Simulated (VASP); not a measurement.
# Tm: kinetic-energy density

Tm, P6_3/mmc (no. 194), 2 atoms in the cell. PBE; PAW potentials Tm (PBE set).

## Input

INCAR:
```
PREC = Accurate
ENCUT = 520
EDIFF = 1E-7
ISMEAR = 1
SIGMA = 0.1
LREAL = False
LASPH = True
ALGO = Normal
NELM = 100
ISIF = 2
LWAVE = False
LCHARG = True
ISPIN = 2
MAGMOM = 2 2
LORBIT = 11
LMAXMIX = 6
LTAU = True
```

KPOINTS:
```
k-points
0
Gamma
  7 7 4
```

POSCAR:
```
Tm
1.0
    3.5375000000      0.0000000000      0.0000000000
   -1.7687500000      3.0635648659      0.0000000000
    0.0000000000      0.0000000000      5.5546000000
Tm
2
Direct
    0.6666666667      0.3333333333      0.7500000000
    0.3333333333      0.6666666667      0.2500000000
```

Commands:
```
cat potpaw_PBE.64/Tm/POTCAR > POTCAR
mpirun -np 1 vasp_std > vasp.out
```

## Result

- Kinetic energy of the pseudo orbitals (eV): 434.92

VASP 6.6.1 took 135 s on 1 core (AMD EPYC 9R45 (Zen 5)), a shared host.
